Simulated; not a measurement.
Computed with an electronic-structure code, DFT PBE, scalar-relativistic, plane waves, PAW. All cells share a 420 eV cutoff and Γ-centred k meshes spaced at most about 0.3 Å⁻¹ (2π included). No spin polarisation in the final relaxations.

Temperature and zero-point effects are left out. All come from trial cells, and lower structures may exist. Only a and b repeat, and vacuum parts each sheet from its images along c.

**Question.** Order these relaxed structures of LiO by energy, lowest first, with the energy over the lowest of them.
A.

```cif
data_structure
_symmetry_space_group_name_H-M 'P 1'
_symmetry_Int_Tables_number 1
_cell_length_a 3.2881
_cell_length_b 3.2881
_cell_length_c 29.8293
_cell_angle_alpha 90.000
_cell_angle_beta 90.000
_cell_angle_gamma 120.000
_cell_volume 279.30
loop_
_atom_site_label
_atom_site_type_symbol
_atom_site_fract_x
_atom_site_fract_y
_atom_site_fract_z
_atom_site_occupancy
Li1 Li 0.33333 0.66667 0.27092 1
Li2 Li 0.66667 0.33333 0.33251 1
O1 O 0.00000 0.00000 0.27594 1
O2 O 0.00000 0.00000 0.32749 1
```

B.

```cif
data_structure
_symmetry_space_group_name_H-M 'P 1'
_symmetry_Int_Tables_number 1
_cell_length_a 6.4842
_cell_length_b 3.4647
_cell_length_c 29.8293
_cell_angle_alpha 90.000
_cell_angle_beta 90.000
_cell_angle_gamma 122.289
_cell_volume 566.51
loop_
_atom_site_label
_atom_site_type_symbol
_atom_site_fract_x
_atom_site_fract_y
_atom_site_fract_z
_atom_site_occupancy
Li1 Li 0.21018 0.71020 0.27316 1
Li2 Li 0.71018 0.71020 0.27317 1
Li3 Li 0.28982 0.28980 0.33027 1
Li4 Li 0.78982 0.28980 0.33027 1
O1 O 0.05661 0.05665 0.27824 1
O2 O 0.55661 0.05666 0.27824 1
O3 O 0.44339 0.94334 0.32520 1
O4 O 0.94339 0.94335 0.32520 1
```

**Answer.** B (0 meV/atom), A (32 meV/atom). Forms: B c2/m11; A p-3m1. Counting O atoms around Li (those within 1.25 times the shortest such distance or 1.15 times the sum of covalent radii): B has Li 4; A has Li 3. B and A both hold O–O pairs.

Cells relaxed within their symmetry can be saddle points. The c2/m11 cell of LiO came from shaking the p-3m1 one. Some types were kept out of the candidates beforehand, so the set may lack a known form.

Of two of the runs behind this (PBE cell relaxation; inputs of 4 to 8 atoms), the shorter took 21 s of wall time and the longer 71 s, on one thread of Arm Neoverse V2. Launch command: `dft run input.yaml --threads 1 --pin off --max-ram 2048MiB --backend cpu --events-out ev --progress --plain --runs-dir out`. The hosts were shared, so the times are rough. The program was a development build.
